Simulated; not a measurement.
# FeSe: the cost of one run

Computed with an electronic-structure code (DFT PBE+D3(BJ), scalar-relativistic, plane waves, PAW, unless a step's input says otherwise).

1 further run of the same task is left out (it didn't finish).

**1. Starting point**

It takes space group P4/nmm (No. 129, tetragonal). Conventional cell: a = 3.632 Å, b = 3.632 Å, c = 5.354 Å, α = 90.00°, β = 90.00°, γ = 90.00°. Around Fe (site symmetry -4m2) lie 4 Se at 2.29 Å and 4 Fe at 2.57 Å. Se (site symmetry 4mm) is surrounded by 4 Fe at 2.29 Å.

Coordinates:

```xyz
4
Lattice="3.6315 0.0000 0.0000 0.0000 3.6315 0.0000 0.0000 0.0000 5.3543" Properties=species:S:1:pos:R:3 pbc="T T T"
Fe    0.0000    0.0000    0.0000
Fe    1.8158    1.8158    0.0000
Se    0.0000    1.8158    1.3963
Se    1.8158    0.0000    3.9580
```

This cell was relaxed beforehand with the same method: volume 17.65 Å³/atom, gap on the mesh none (metal).

**2. The cell as listed, for comparison**

input.yaml

```yaml
crystal:
  lattice:
    - [3.77354, 0.0, 0.0]
    - [0.0, 3.77354, 0.0]
    - [0.0, 0.0, 5.52226]
  atoms:
    - { symbol: Fe, position: [0.0, 0.0, 0.0] }
    - { symbol: Fe, position: [0.5, 0.5, 0.0] }
    - { symbol: Se, position: [0.0, 0.5, 0.26526] }
    - { symbol: Se, position: [0.5, 0.0, 0.73474] }
basis:
  ecutwfc: 420
kpoints:
  mp_grid: { grid: [12, 12, 8] }
hamiltonian:
  xc: pbe
  dispersion: d3bj
scf:
  occupations: { method: gaussian, width: 0.1 }
output:
  forces: true
  stress: true
  eigenvalues: true
  populations: true
```

Launch:

```sh
> dft run input.yaml --threads 1 --pin off --max-ram 2560MiB --backend cpu --events-out ev --progress --plain --runs-dir out
```

**Question.** How long does this run take on 1 thread of Arm Neoverse V1, shared host, and how much memory does it need?

About 29 s, with a peak of 0.54 GiB.
